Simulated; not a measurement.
Task: Write an input for a full relaxation of cell and atoms of LaIr2Si2 with PBE (scalar-relativistic), a cutoff of 420 eV (density cutoff 4 times that), a Γ-centred 8×8×8 mesh and Gaussian smearing of 0.05 eV, without spin polarisation. Stop at forces under 0.03 eV/Å and stress under 0.3 GPa, or after 60 steps. Forces, stress and eigenvalues are wanted. The structure:
```
CELL_PARAMETERS angstrom
-2.0231150740 2.0231150740 5.2981577928
2.0231150740 -2.0231150740 5.2981577928
2.0231150740 2.0231150740 -5.2981577928
ATOMIC_POSITIONS crystal
La 0.0000000000 0.0000000000 0.0000000000
Ir 0.7500000000 0.2500000000 0.5000000000
Ir 0.2500000000 0.7500000000 0.5000000000
Si 0.3740000000 0.3740000000 0.0000000000
Si 0.6260000000 0.6260000000 0.0000000000
```

Result: 
```yaml
crystal:
  lattice:
    - [-2.023115074, 2.023115074, 5.2981577928]
    - [2.023115074, -2.023115074, 5.2981577928]
    - [2.023115074, 2.023115074, -5.2981577928]
  atoms:
    - { symbol: La, position: [0.0, 0.0, 0.0] }
    - { symbol: Ir, position: [0.75, 0.25, 0.5] }
    - { symbol: Ir, position: [0.25, 0.75, 0.5] }
    - { symbol: Si, position: [0.374, 0.374, 0.0] }
    - { symbol: Si, position: [0.626, 0.626, 0.0] }
basis:
  ecutwfc: 420
  ecutrho_ratio: 4
kpoints:
  mp_grid: { grid: [8, 8, 8] }
hamiltonian:
  xc: pbe
scf:
  occupations: { method: gaussian, width: 0.05 }
output:
  forces: true
  stress: true
  eigenvalues: true
relax:
  f_tol: 0.03
  max_steps: 60
  cell: { stress_tol: 0.3 }
```

Launched as:
```sh
dft run input.yaml --threads 4 --pin off --max-ram 8192MiB --backend cpu --events-out ev --progress --plain --runs-dir out
```

Run as written, it has 53 valence electrons, 1693 plane waves at Γ (in the final cell), 16 symmetry operations and 59 irreducible k-points; it took 40 SCF iterations in all. It ran for 19 s on 4 threads of Arm Neoverse V2, on a shared host, peak memory 0.49 GiB.

The start was a prototype's sites filled with these elements; the Crystallography Open Database holds the compound in this structure.
